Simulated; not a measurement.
17O NMR of the central transition in MgCrO4

Cell: a measured structure from the Crystallography Open Database (COD) whose atoms were relaxed with PBE, the cell held.

```
Mg Cr O
1.0
     2.74850   -4.18400    0.00000
     2.74850    4.18400    0.00000
     0.00000    0.00000    6.14700
Mg Cr O
2 2 8
Direct
  0.00000 0.00000 0.00000
  0.00000 0.00000 0.50000
  0.63997 0.36003 0.25000
  0.36003 0.63997 0.75000
  0.75176 0.24824 0.03591
  0.24824 0.75176 0.53591
  0.24824 0.75176 0.96409
  0.75176 0.24824 0.46409
  0.27299 0.22463 0.25000
  0.72701 0.77537 0.75000
  0.22463 0.27299 0.75000
  0.77537 0.72701 0.25000
```

Sites (sets of like atoms) are named by element and the number of their first atom in this list.

Computed with an electronic-structure code: DFT, r2SCAN, plane waves and PAW, scalar-relativistic, 500 eV cutoff, Γ-centred 5×5×4 k-points, Fermi–Dirac smearing 0.02 eV.

17O has I = 5/2 and Q = -25.58 mb (Pyykkö 2018); at 9.4 T its Larmor frequency is ν₀ = 54.3 MHz. Only the quadrupole interaction is simulated: positions count from each site's isotropic chemical shift, and J coupling is left out, as are shift anisotropy and dipolar coupling, which fast spinning averages.

Task: Simulate the second-order pattern (fast magic-angle spinning, Gaussian broadening 0.05 kHz) of site O9 (1 Cr at 1.69 Å, 2 Mg at 2.07 Å).

Result: The calculation gives C_Q = -3.13 MHz and η = 0.06, so ν_Q = 0.469 MHz and the centre of gravity lies at -19.9 ppm (-1.08 kHz).

| offset (kHz) | height |
| --- | --- |
| -2.815 | 0 |
| -2.730 | 1 |
| -2.645 | 5 |
| -2.561 | 5 |
| -2.476 | 5 |
| -2.392 | 5 |
| -2.307 | 5 |
| -2.223 | 5 |
| -2.138 | 6 |
| -2.054 | 6 |
| -1.969 | 6 |
| -1.885 | 6 |
| -1.800 | 7 |
| -1.715 | 49 |
| -1.631 | 80 |
| -1.546 | 52 |
| -1.462 | 43 |
| -1.377 | 39 |
| -1.293 | 37 |
| -1.208 | 36 |
| -1.124 | 36 |
| -1.039 | 36 |
| -0.954 | 37 |
| -0.870 | 38 |
| -0.785 | 40 |
| -0.701 | 44 |
| -0.616 | 50 |
| -0.532 | 64 |
| -0.447 | 100 |
| -0.363 | 62 |
| -0.278 | 2 |
| -0.193 | 0 |

At O9 V_zz points along its shortest bond, to Cr (within 1°).

The largest force is 0.5 eV/Å, so the atoms aren't at the calculated equilibrium and relaxing them would move these values.

Run time: the run behind this (12 atoms in its input) needed 18 s of wall time on one thread of Intel Xeon 6975P-C (Granite Rapids). The command was `dft run input.yaml --threads 1 --pin off --max-ram 2560MiB --backend cpu --events-out ev --progress --plain --runs-dir out`. The host was shared with other jobs. The program was a development build.
